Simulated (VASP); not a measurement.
Runs of VASP 6.6.1 on Ir. Symmetry: P6_3/mmc, No. 194, hexagonal system. The conventional cell has a = 2.858 Å, b = 2.858 Å, c = 9.339 Å, α = 90.00°, β = 90.00°, γ = 120.00°. Around Ir (site symmetry -3m) lie 12 Ir at 2.86 Å. Around Ir (site symmetry -6m2) lie 12 Ir at 2.86 Å. This isn't the form of Ir at room conditions, which is fcc.

```tsv
cell	k mesh	gap on the mesh (eV)	pressure (GPa)
P6_3/mmc, 16.51 Å³/atom	15 × 15 × 4	none	-16.6
P6_3/mmc, 13.46 Å³/atom	15 × 15 × 4	none	55.6
P6_3/mmc, 14.68 Å³/atom	15 × 15 × 4	none	(a)
P6_3/mmc, 15.29 Å³/atom	17 × 17 × 5	none	2.3
```

Alike in all rows: task single point; level BLYP; potentials or basis VASP PAW PBE potentials, release 64 (Ir); no spin polarisation; cutoff (eV) 520; smearing fermi-dirac 0.1 eV.

Q: Estimate the missing entries.

A: (a) 15.8.

Caveats: so large a pressure means that the cell lies far from this level's equilibrium, or that cutoff or potentials fall short (some runs); the potentials were made for another functional, which shifts forces and pressure (some runs); the PAW data sets were made with another functional, which shifts forces and pressure a little (some runs); the pressure on the cell as given is tens of GPa (some runs).

A k mesh can miss the band edges, and the runs leave out spin-orbit coupling on Ir.

A gap of «none» marks a metal or a gap under the smearing width.

Time and hardware: 4 timed runs behind this (BLYP single point; inputs of 4 atoms) took 2.6 to 5.3 min of wall time each, on one MPI rank of Intel Xeon Platinum 8175M (Skylake/Cascade Lake). Launch command: `mpirun -np 1 vasp_std > vasp.out`. The hosts were shared with other jobs.
